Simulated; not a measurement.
SnPbSe$_{2}$ (Amm2) at 2 levels of theory

One geometry, relaxed with PBE; plane waves with PAW potentials, scalar-relativistic. No spin polarisation. Gaps are the least over mesh and band path; pressure is positive in compression.

Space group Amm2 (No. 38). a = 4.388 Å, b = 4.319 Å, c = 12.182 Å, α = 90.00°, β = 90.00°, γ = 90.00°
```json
{"atom": "Sn", "site": "2b", "symmetry": "mm2", "x": "0.5000", "y": "0.5000", "z": "0.1334"}
{"atom": "Pb", "site": "2a", "symmetry": "mm2", "x": "0.0000", "y": "0.0000", "z": "0.3735"}
{"atom": "Se", "site": "2a", "symmetry": "mm2", "x": "0.0000", "y": "0.0000", "z": "0.1375"}
{"atom": "Se", "site": "2b", "symmetry": "mm2", "x": "0.5000", "y": "0.5000", "z": "0.3557"}
```

```csv
level,cutoff (eV),k mesh,gap (eV),pressure (GPa)
PBE,420,8×10×10,0.52,0.0
```

Q: What comes out on the same cell with LDA?

A:
```csv
level,cutoff (eV),k mesh,gap (eV),pressure (GPa)
LDA,420,8×10×10,0.44,-4.1
```

Spin-orbit coupling matters for the bands of heavy elements and is left out. The cell holds layers, chains or molecules and no dispersion correction was added, so their binding is poorly described.

Another cell of SnPbSe2 relaxed alike, in Pm, lies 27 meV/atom lower, so this cell isn't the stable form at this level.

The structure comes from a generated guess; another structure or a mixture of phases may lie lower.

Wall time of the runs with 4 atoms in the input, where recorded: PBE cell relaxation (2 runs), 2 to 5.5 min each; LDA single point, 5.4 min; PBE single point, 5.7 min. They ran on one thread of Arm Neoverse V1 or Arm Neoverse V2. The times give a sense of scale, and aren't a controlled comparison. The hosts were shared with other jobs. The program was a development build.
